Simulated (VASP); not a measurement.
Rh (an interface model):

```
CELL_PARAMETERS angstrom
2.70764 0.00000 0.00000
-1.35382 2.34488 0.00000
0.00000 0.00000 24.33023
ATOMIC_POSITIONS crystal
Rh 0.00000 0.00000 0.00034
Rh 0.33333 0.66667 0.09104
Rh 0.66667 0.33333 0.18172
Rh 0.00000 0.00000 0.27271
Rh 0.33333 0.66667 0.36362
Rh 0.66667 0.33333 0.45455
Rh 0.00000 0.00000 0.54547
Rh 0.33333 0.66667 0.63638
Rh 0.66667 0.33333 0.72737
Rh 0.00000 0.00000 0.81805
Rh 0.33333 0.66667 0.90875
```

The cell was built by a generator and needn't be a form met in nature.

Base run:

| Quantity | Value |
| --- | --- |
| Program | VASP 6.6.1 |
| Functional | PBE |
| Dispersion | D3(BJ) |
| Potentials or basis | VASP PAW PBE potentials, release 64 (Rh_pv) |
| Cutoff | 520 eV |
| k mesh | 20 × 20 × 4 |
| Occupations | methfessel-paxton, width 0.1 eV |
| Spin | no spin polarisation |

Its results: band gap on the k mesh none (metal or under the smearing width); pressure -7.4 GPa; largest force 0.008 eV/Å.

The run is repeated on the same cell with these changes: dispersion from D3(BJ) to none. What comes out?

Band gap on the k mesh none (metal or under the smearing width); pressure 0.1 GPa; largest force 0.007 eV/Å.

Dispersion adds attraction, which lowers the pressure at fixed volume and, as a term added to the energy, leaves the levels alone.

Wall times with 11 atoms in the input: PBE+D3(BJ) single point, 14 min; PBE single point, 15 min. They ran on 4 MPI ranks of Intel Xeon Platinum 8488C (Sapphire Rapids). Launch command: `mpirun -np 4 vasp_std > vasp.out`. Each time covers all that its run computed. The hosts were shared with other jobs, which can slow a run.
